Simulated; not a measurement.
**TiS: single run**

Run with:

```bash
dft run input.yaml --threads 1 --pin off --max-ram 2560MiB --backend cpu --events-out ev --progress --plain --runs-dir out
```

input.yaml:

```yaml
crystal:
  lattice:
    - [3.397986, 0.0, 0.0]
    - [-1.698993, 2.942746, 0.0]
    - [0.0, 0.0, 5.93933]
  atoms:
    - { symbol: Ti, position: [0.0, 0.0, 0.0] }
    - { symbol: Ti, position: [0.0, 0.0, 0.5] }
    - { symbol: S, position: [0.3333, 0.6667, 0.25] }
    - { symbol: S, position: [0.6666, 0.3333, 0.75] }
  symmetry: { tolerance: 0.0003 }
kpoints:
  mp_grid: { grid: [9, 9, 4], shift: [0, 0, 0] }
magnetization:
  spin_polarized: false
scf:
  occupations: { method: fermi_dirac, width: 0.0666 }
hamiltonian:
  pseudopotentials: { kind: paw }
  xc: r2scan
basis:
  ecutwfc: 500
output:
  forces: true
  stress: true
  eigenvalues: true
```

Origin of the cell: a known structure type with other elements, at an estimated volume, so it need not be a known compound.

Output (shortened):

```
Warning: the atoms were moved onto the symmetric positions of the space group found under crystal.symmetry.tolerance 3.0e-4 (fractional; no operation is sought that the atoms, as they stand i […]
Pseudopotentials: kind: paw
Pseudopotential: Ti, paw, valence charge 12, recommended cutoff 500 eV (meta_gga), Ti.paw
Pseudopotential: S, paw, valence charge 6, recommended cutoff 500 eV (meta_gga), S.paw
Functional definition: r2SCAN
  exchange = r2scan_x(k0 = k0, k1 = k1, a1 = a1)
  correlation = r2scan_c
Crystal: 4 atoms, lattice volume = 59.390 Å³
Basis set: ecut = 500 eV, 1521 PW (Γ), exchange–correlation on 100×100×180 points (64 copies of the dense FFT grid, shifted against one another)
Bands: 22, of which v1, the nominal top of the filled ones, is band 18 counted from 1 (17 counted from 0)
Symmetry: 24 space group operations
[… 8 lines left out …]
Initial density: superposition of atomic densities (neutral atoms: chi_scale 0, normalization atom), corrected by the library's trained network
Functional: x = r2scan, c = r2scan; τ floored in thin density (d = 2e-4 eV/Å³)
SCF iter   1: F=—  HF=-6826.437227 eV  Δρ=1.26e-2  dr2=9.54e-2  dr2_τ=4.76e-2
SCF iter   2: F=—  HF=-6826.573081 eV  Δρ=4.23e-3  dr2=7.09e-3  dr2_τ=1.23e-3  defer=3
SCF iter   3: F=—  HF=-6826.574960 eV  Δρ=2.36e-3  dr2=1.74e-3  dr2_τ=1.73e-4  defer=3
SCF iter   4: F=—  HF=-6826.576251 eV  Δρ=4.16e-4  dr2=9.94e-5  dr2_τ=5.56e-6  defer=3
SCF iter   5: F=—  HF=-6826.576286 eV  Δρ=1.14e-4  dr2=7.44e-6  dr2_τ=2.66e-7  defer=3
SCF iter   6: F=—  HF=-6826.576295 eV  Δρ=2.32e-5  dr2=2.18e-7  dr2_τ=5.87e-9  defer=3
SCF iter   7: F=-6826.576295 eV  HF=-6826.576295 eV  Δρ=6.31e-6  dr2=3.39e-8  dr2_τ=9.59e-10
SCF 1 converged in 7 iterations: F = -6826.576295 eV  dr2 = 3.39e-8
SCF converged after 7 iterations
Free energy (F): -6826.576295 eV
Harris-Foulkes:  -6826.576295 eV  (|F-HF|=9.81e-9)
Internal energy: -6826.526893 eV  (E = F + TS)
E sigma→0 (E₀):  -6826.551594 eV
Entropy (-TS):   -0.049402 eV (-12.351 meV/atom)
Fermi energy:    14.111151 eV
--- Per-component energies (eV) ---
  E_band       = -286.354236
  E_kinetic    = 771.701655
  E_local      = -1881.176334  (includes V_loc(G=0)·N_el)
  E_nonlocal   = 72.669378
  E_hartree    = 779.317270
  E_xc         = -374.800587
  E_vxc        = -461.921464  (∫ρ·V_xc dr)
  E_paw        = -3334.410783  (= ΣΔE_a)
  E_vpaw       = -373.263520  (= ΣTr[D̂ρ^β])
  E_aug_tail   = 0.000181  (compensation charges beyond the density's cutoff)
  E_vtau       = 27.006561  (kinetic-family band-sum trace: ∫τ·v_τ [+ j·A + Jᵃ·Aᵃ] dr)
  E_ewald      = -2859.101226
  E_core_change = -0.726448  (= ΣΔE_core)
  E_smearing   = -0.049402  (= −TS)
  Σ components = -6826.576295   (vs F -6826.576295, Δ=0.00e0)
--- Forces (eV/Å), atoms counted from 1 ---
  atom   1  Ti     0.000000    -0.000000     0.000000
  atom   2  Ti    -0.000000    -0.000000     0.000000
  atom   3  S      0.000000    -0.000000     0.000000
  atom   4  S      0.000000     0.000000     0.000000
  max |Σ_I F_I| component: 4.63e-18 eV/Å
--- Stress (GPa, compression-positive) ---
       -0.795237       0.000000       0.000000
        0.000000      -0.795237       0.000000
        0.000000       0.000000      10.827457
  P = ⅓ Tr σ = 3.0790 GPa (30.790 kbar)
```

Caveats: no moments, though an odd count or open d shells may carry them.

It ran for 15 s of wall time on 1 CPU thread(s) of a shared host, from the program's own first density.
